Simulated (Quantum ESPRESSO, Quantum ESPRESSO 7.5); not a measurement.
# blue phosphorene, 2 layers, AB stacking: a series in the field along the normal

What law, if any, do the results for blue phosphorene, 2 layers, AB stacking follow against the field along the normal?

Calculated with Quantum ESPRESSO 7.5; plane-wave DFT, PBE, GBRV ultrasoft pseudopotentials (geometry by pw.x at PBE-D3(BJ), GBRV ultrasoft).

## 1. Set-up

The cell holds 4 atoms: 4 P. Its edges and angles: a = 3.280 Å, b = 3.280 Å, c = 22.680 Å, α = 90.0°, β = 90.0°, γ = 120.0°. It derives from P. Vacuum lies along c.

Set-up: Cell and atoms are relaxed without a field with a D3(BJ) correction and then held. Sawtooth field with dipole correction, 17 Å of vacuum in the starting cell, Fermi-Dirac smearing of 0.002 Ry; bands along a path at each field.

Members -0.05, 0.1, -0.1, 0.2, -0.2, 0.3 and -0.3 took the same steps and show in the table alone.

## 2. Variable-cell relaxation of the reference

What the set-up leaves free in this member is relaxed.

File ref.relax.in:

```
&control
  prefix = 'ref.relax'
  outdir = './out'
  pseudo_dir = './pseudo'
  nstep = 80
  forc_conv_thr = 0.0004
  calculation = 'vc-relax'
  etot_conv_thr = 1e-06
/
&system
  ibrav = 0
  nat = 4
  ntyp = 1
  ecutwfc = 50
  ecutrho = 250
  vdw_corr = 'grimme-d3'
  dftd3_version = 4
  occupations = 'smearing'
  smearing = 'fd'
  degauss = 0.004
/
&electrons
  conv_thr = 1e-09
  mixing_beta = 0.4
  electron_maxstep = 120
  mixing_mode = 'plain'
/
&ions
/
&cell
  cell_dofree = '2Dxy'
  press_conv_thr = 0.3
/
ATOMIC_SPECIES
  P   30.9738  p_pbe_v1.5.uspp.F.UPF
CELL_PARAMETERS angstrom
  3.28000000000000 0.00000000000000 0.00000000000000
  -1.64000000000000 2.84056332441296 0.00000000000000
  0.00000000000000 0.00000000000000 22.68000000000000
ATOMIC_POSITIONS crystal
  P   0.666666666700 0.333333333300 0.374779541446
  P   0.333333333300 0.666666666700 0.429453262787
  P   0.000000000000 0.000000000000 0.570546737213
  P   0.666666666700 0.333333333300 0.625220458554
K_POINTS automatic
  12 12 1 0 0 0
```

Launch:

```bash
$ OMP_NUM_THREADS=1 mpirun -n 4 pw.x -nk 4 -in ref.relax.in > ref.relax.out
```

Log:

```text
Program PWSCF v.7.5 starts
[citation notice left out]

     Parallel version (MPI & OpenMP), running on       4 processor cores
     Number of MPI processes:                 4
     Threads/MPI process:                     1

     MPI processes distributed on     1 nodes
[...]
Current dimensions of program PWSCF are:
     Max number of different atomic species (ntypx) = 10
     Max number of k-points (npk) =  40000
     Max angular momentum in pseudopotentials (lmaxx) =  4
     Message from routine setup:
     using ibrav=0 with symmetry is DISCOURAGED, use correct ibrav instead

     K-points division:     npool     =       4
     Subspace diagonalization in iterative solution of the eigenvalue problem:
     a serial algorithm will be used

     G-vector sticks info
     --------------------
     sticks:   dense  smooth     PW     G-vecs:    dense   smooth      PW
     Sum         661     517    163                95303    67885   11295

     Using Slab Decomposition

     bravais-lattice index     =            0
     lattice parameter (alat)  =       6.1983  a.u.
     unit-cell volume          =    1425.9949 (a.u.)^3
     number of atoms/cell      =            4
     number of atomic types    =            1
     number of electrons       =        20.00
     number of Kohn-Sham states=           14
     kinetic-energy cutoff     =      50.0000  Ry
     charge density cutoff     =     250.0000  Ry
     scf convergence threshold =      1.0E-09
     mixing beta               =       0.4000
     number of iterations used =            8  plain     mixing
     energy convergence thresh.=      1.0E-06
     force convergence thresh. =      4.0E-04
     press convergence thresh. =      3.0E-01
     Exchange-correlation=  SLA  PW   PBX  PBC
                           (   1   4   3   4   0   0   0)
     nstep                     =           80

     celldm(1)=   6.198302  celldm(2)=   0.000000  celldm(3)=   0.000000
     celldm(4)=   0.000000  celldm(5)=   0.000000  celldm(6)=   0.000000

     crystal axes: (cart. coord. in units of alat)
               a(1) = (   1.000000   0.000000   0.000000 )
               a(2) = (  -0.500000   0.866025   0.000000 )
               a(3) = (   0.000000   0.000000   6.914634 )

     reciprocal axes: (cart. coord. in units 2 pi/alat)
               b(1) = (  1.000000  0.577350 -0.000000 )
               b(2) = (  0.000000  1.154701  0.000000 )
               b(3) = (  0.000000 -0.000000  0.144621 )

     PseudoPot. # 1 for P  read from file:
     ./pseudo/p_pbe_v1.5.uspp.F.UPF
     Pseudo is Ultrasoft + core correction, Zval =  5.0
     Generated by new atomic code, or converted to UPF format
     Using radial grid of  903 points,  6 beta functions with:
                l(1) =   0
                l(2) =   0
                l(3) =   1
                l(4) =   1
                l(5) =   2
                l(6) =   2
     Q(r) pseudized with  8 coefficients,  rinner =    1.300   1.300   1.300
                                                       1.300   1.300

     atomic species   valence    mass     pseudopotential
     P                 5.00    30.97380     P ( 1.00)

     12 Sym. Ops., with inversion, found ( 6 have fractional translation)

   Cartesian axes

     site n.     atom                  positions (alat units)
         1        P      tau(   1) = (   0.5000000   0.2886751   2.5914634  )
         2        P      tau(   2) = (  -0.0000000   0.5773503   2.9695122  )
         3        P      tau(   3) = (   0.0000000   0.0000000   3.9451220  )
         4        P      tau(   4) = (   0.5000000   0.2886751   4.3231707  )

     --------------------------------------------
     DFT-D3 Dispersion Correction (3-body terms):
     --------------------------------------------
       Reference C6 values for interpolation:

         atom   Coordination number   C6
         P          0.000           383.38
         P          0.995           361.25
         P          2.010           351.11
         P          2.986           303.38

       Values used:

         atom   Coordination number  R0_AB[au]  C6      C8
         P          3.973            3.309    303.38  16807.04
         P          4.077            3.309    303.38  16807.03
         P          4.077            3.309    303.38  16807.03
         P          3.973            3.309    303.38  16807.04

         Molecular C6 ( Ry / a.u.^6 ) =      4854.04

     number of k points=    19  Fermi-Dirac smearing, width (Ry)=  0.0040
                       cart. coord. in units 2pi/alat
        k(    1) = (   0.0000000   0.0000000   0.0000000), wk =   0.0138889
        k(    2) = (   0.0000000   0.0962250   0.0000000), wk =   0.0833333
        k(    3) = (   0.0000000   0.1924501   0.0000000), wk =   0.0833333
        k(    4) = (   0.0000000   0.2886751   0.0000000), wk =   0.0833333
        k(    5) = (   0.0000000   0.3849002   0.0000000), wk =   0.0833333
        k(    6) = (   0.0000000   0.4811252   0.0000000), wk =   0.0833333
        k(    7) = (   0.0000000  -0.5773503   0.0000000), wk =   0.0416667
        k(    8) = (   0.0833333   0.1443376   0.0000000), wk =   0.0833333
        k(    9) = (   0.0833333   0.2405626   0.0000000), wk =   0.1666667
        k(   10) = (   0.0833333   0.3367877   0.0000000), wk =   0.1666667
[...]
k(   19) = (   0.3333333   0.5773503   0.0000000), wk =   0.0277778

     Dense  grid:    95303 G-vectors     FFT dimensions: (  36,  36, 216)

     Smooth grid:    67885 G-vectors     FFT dimensions: (  27,  27, 200)

     Estimated max dynamical RAM per process >     155.06 MB

     Estimated total dynamical RAM >     550.45 MB

     Initial potential from superposition of free atoms

     starting charge      19.9994, renormalised to      20.0000

     negative rho (up, down):  5.780E-05 0.000E+00
     Starting wfcs are   16 randomized atomic wfcs

     total cpu time spent up to now is        1.0 secs

     per-process dynamical memory:    77.7 Mb

     Self-consistent Calculation

     iteration #  1     ecut=    50.00 Ry     beta= 0.40
     Davidson diagonalization with overlap
     ethr =  1.00E-02,  avg # of iterations =  2.8

     Threshold (ethr) on eigenvalues was too large:
     Diagonalizing with lowered threshold

     Davidson diagonalization with overlap
     ethr =  2.95E-04,  avg # of iterations =  3.4

     negative rho (up, down):  5.661E-06 0.000E+00

     total cpu time spent up to now is        3.6 secs

     total energy              =     -62.13683417 Ry
     estimated scf accuracy    <       0.06034443 Ry

[...]
negative rho (up, down):  8.697E-05 0.000E+00

     total cpu time spent up to now is       35.1 secs

     total energy              =     -62.13618451 Ry
     estimated scf accuracy    <       0.00000060 Ry

[...]
iteration #  8     ecut=    50.00 Ry     beta= 0.40
[...]
negative rho (up, down):  8.663E-05 0.000E+00

[...]
End of self-consistent calculation

[...]
the Fermi energy is    -0.4683 ev

!    total energy              =     -62.13618458 Ry
     estimated scf accuracy    <          8.1E-12 Ry
     smearing contrib. (-TS)   =      -0.00000123 Ry
     internal energy E=F+TS    =     -62.13618335 Ry

     The total energy is F=E-TS. E is the sum of the following terms:
     one-electron contribution =    -435.70910091 Ry
     hartree contribution      =     221.94013940 Ry
     xc contribution           =     -23.57203868 Ry
     ewald contribution        =     175.28176604 Ry
     DFT-D3 Dispersion         =      -0.07694919 Ry

     convergence has been achieved in   8 iterations

     negative rho (up, down):  8.663E-05 0.000E+00

     Forces acting on atoms (cartesian axes, Ry/au):

     atom    1 type  1   force =    -0.00000000   -0.00000000   -0.00104264
     atom    2 type  1   force =     0.00000000   -0.00000000    0.00019990
     atom    3 type  1   force =     0.00000000    0.00000000   -0.00019990
     atom    4 type  1   force =    -0.00000000    0.00000000    0.00104264

     Total force =     0.001501     Total SCF correction =     0.000008

     Computing stress (Cartesian axis) and pressure

     negative rho (up, down):  8.663E-05 0.000E+00
          total   stress  (Ry/bohr**3)                   (kbar)     P=       -1.59
  -0.00001956  -0.00000000   0.00000000           -2.88       -0.00        0.00
  -0.00000000  -0.00001956   0.00000000           -0.00       -2.88        0.00
   0.00000000   0.00000000   0.00000680            0.00        0.00        1.00

     Energy error            =      5.3E-05 Ry
     Gradient error          =      1.0E-03 Ry/Bohr
     Cell gradient error     =      2.9E+00 kbar

     number of scf cycles    =   3
     number of bfgs steps    =   2

     enthalpy           old  =     -62.1361313703 Ry
     enthalpy           new  =     -62.1361845772 Ry

     CASE: enthalpy          _new < enthalpy          _old

     new trust radius        =       0.0094465670 bohr
     new conv_thr            =            2.6E-11 Ry

     new unit-cell volume =   1417.89904 a.u.^3 (   210.11096 Ang^3 )
     density =      0.97916 g/cm^3

CELL_PARAMETERS (angstrom)
   3.270675916   0.000000000   0.000000000
  -1.635337958   2.832488430   0.000000000
   0.000000000   0.000000000  22.680000000

ATOMIC_POSITIONS (crystal)
P                0.6666666667        0.3333333333        0.3748273310
P                0.3333333333        0.6666666667        0.4293194245
P                0.0000000000        0.0000000000        0.5706805755
P                0.6666666667        0.3333333333        0.6251726690

[...]
NEW-OLD atomic charge density approx. for the potential
     New effective cutoffs (rho, wfc):  251.29   50.27

     negative rho (up, down):  8.781E-05 0.000E+00

     total cpu time spent up to now is       47.4 secs

     per-process dynamical memory:    86.0 Mb

[...]
!    total energy              =     -62.13624193 Ry
[...]
Total force =     0.003002     Total SCF correction =     0.000008
[...]
number of bfgs steps    =   3
[...]
new trust radius        =       0.0141698505 bohr
[...]
!    total energy              =     -62.13629258 Ry
[...]
Total force =     0.003519     Total SCF correction =     0.000002
[...]
number of bfgs steps    =   4
[...]
new trust radius        =       0.0071882709 bohr
[...]
!    total energy              =     -62.13630624 Ry
[...]
Total force =     0.002306     Total SCF correction =     0.000002
[...]
number of bfgs steps    =   5
[...]
new trust radius        =       0.0023202436 bohr
[...]
!    total energy              =     -62.13631083 Ry
[...]
Total force =     0.001256     Total SCF correction =     0.000011
[...]
number of bfgs steps    =   6
[...]
new trust radius        =       0.0022767866 bohr
[...]
!    total energy              =     -62.13631385 Ry
[...]
Total force =     0.001327     Total SCF correction =     0.000002
[...]
number of bfgs steps    =   7
[...]
new trust radius        =       0.0031269317 bohr
[...]
!    total energy              =     -62.13631768 Ry
[...]
Total force =     0.002029     Total SCF correction =     0.000010
[...]
number of bfgs steps    =   8
[...]
new trust radius        =       0.0034396249 bohr
[...]
!    total energy              =     -62.13634156 Ry
[...]
Total force =     0.003643     Total SCF correction =     0.000017
[...]
number of bfgs steps    =  11
[...]
new trust radius        =       0.0116087339 bohr
[...]
!    total energy              =     -62.13635884 Ry
[...]
Total force =     0.004147     Total SCF correction =     0.000022
[...]
number of bfgs steps    =  12
[...]
new trust radius        =       0.0174131008 bohr
[...]
Self-consistent Calculation

     iteration #  1     ecut=    50.00 Ry     beta= 0.40
     Davidson diagonalization with overlap
     ethr =  1.00E-06,  avg # of iterations =  6.0

     Threshold (ethr) on eigenvalues was too large:
     Diagonalizing with lowered threshold

     Davidson diagonalization with overlap
     ethr =  8.07E-08,  avg # of iterations =  4.7

     negative rho (up, down):  9.020E-05 0.000E+00

     total cpu time spent up to now is      187.4 secs

     total energy              =     -62.13637911 Ry
     estimated scf accuracy    <       0.00001730 Ry

[...]
iteration #  9     ecut=    50.00 Ry     beta= 0.40
[...]
negative rho (up, down):  9.085E-05 0.000E+00

[...]
End of self-consistent calculation

          k = 0.0000 0.0000 0.0000 (  8407 PWs)   bands (ev):

   -15.9113 -15.8269  -8.5499  -7.7793  -2.8125  -1.7283  -1.7283  -1.7237
    -1.7237  -1.1722   2.2441   2.2441   2.2511   2.3425

          k =-0.0000 0.0968 0.0000 (  8434 PWs)   bands (ev):

   -15.7976 -15.7136  -8.4643  -7.7074  -2.7791  -2.6228  -2.5790  -1.9942
    -1.9664  -1.1220   1.9397   2.0519   2.5623   2.6846

          k =-0.0000 0.1936 0.0000 (  8440 PWs)   bands (ev):

   -15.4588 -15.3759  -8.2403  -7.5457  -4.2940  -4.1989  -2.5488  -2.5062
    -2.5053  -1.0562   1.2928   1.3583   3.1820   3.3470

          k =-0.0000 0.2904 0.0000 (  8496 PWs)   bands (ev):

   -14.9029 -14.8224  -8.0941  -7.6406  -5.7478  -5.4279  -3.1149  -3.0655
    -2.2533  -1.1785   0.6052   0.7571   3.1173   3.5640

          k =-0.0000 0.3871 0.0000 (  8536 PWs)   bands (ev):

   -14.1513 -14.0756  -8.7704  -8.6226  -6.1002  -5.4941  -3.5651  -3.5123
    -2.3076  -1.6566   0.0997   0.5811   2.0786   2.9331

          k =-0.0000 0.4839 0.0000 (  8520 PWs)   bands (ev):

   -13.2774 -13.2160  -9.9982  -9.8952  -5.5335  -4.9911  -3.8485  -3.7942
    -2.9674  -2.2793   0.1189   0.5259   1.4268   2.5591

[...]
-13.8284 -13.7
[key lines of the parts left out:]
total energy              =     -62.13638324 Ry
the Fermi energy is    -0.4480 ev
```

Run time: 5.3 min. Hardware: 4 MPI ranks of Arm Neoverse V1, shared host; peak memory 0.77 GiB.

The steps of the relaxation:

```tsv
step	energy less that of the first step (eV)	largest force (eV/Å)	volume (Å³)
1	0.0000	0.0735	211.31
2	-0.0010	0.0226	210.99
3	-0.0017	0.0268	210.64
4	-0.0025	0.0485	210.11
5	-0.0032	0.0566	209.32
6	-0.0034	0.0403	208.92
7	-0.0035	0.0215	208.83
8	-0.0035	0.0234	208.83
9	-0.0036	0.0361	208.86
10	-0.0036	0.0440	208.88
11	-0.0037	0.0512	208.89
12	-0.0039	0.0579	208.90
13	-0.0041	0.0637	208.89
14	-0.0044	0.0675	208.86
15	-0.0049	0.0672	208.80
16	-0.0053	0.0573	208.68
17	-0.0055	0.0347	208.54
18	-0.0056	0.0203	208.50
19	-0.0056	0.0016	208.45
20	-0.0056	0.0004	208.44
21	-0.0056	0.0004	208.44
```

```tsv
cell as run	before	after	change
a (Å)	3.280	3.258	-0.7 %
b (Å)	3.280	3.258	-0.7 %
```

The atoms that moved most (Å, along periodic axes as changes of fractional coordinates times the final cell, across vacuum about the mean position):

```tsv
atom	dx	dy	dz	length
P1	0.000	0.000	-0.081	0.081
P4	0.000	0.000	0.081	0.081
P3	0.000	0.000	0.079	0.079
P2	0.000	0.000	-0.079	0.079
```

 The last row is no step: it is a fresh SCF in the final cell with a new plane-wave basis, +0 meV from the row before.

This step gave:

- free energy: -845.4097 eV
- Fermi energy: -0.4759 eV

[end of part 1 of 4]

[Logs are printed without paths, hosts, clocks, repeated set-up lines and the standing remarks that a program may print on its own settings, such as how far it seeks lower states.]

[Hosts, paths, dates, database ids (printed as entryN), source tags and the programs' standing remarks are cut or masked in the printed files.]

[Maps of the electrostatic potential energy from the unnamed code leave out the sawtooth potential of an applied field or a dipole correction, so their vacuum need not be flat; planar profiles and work functions include it.]
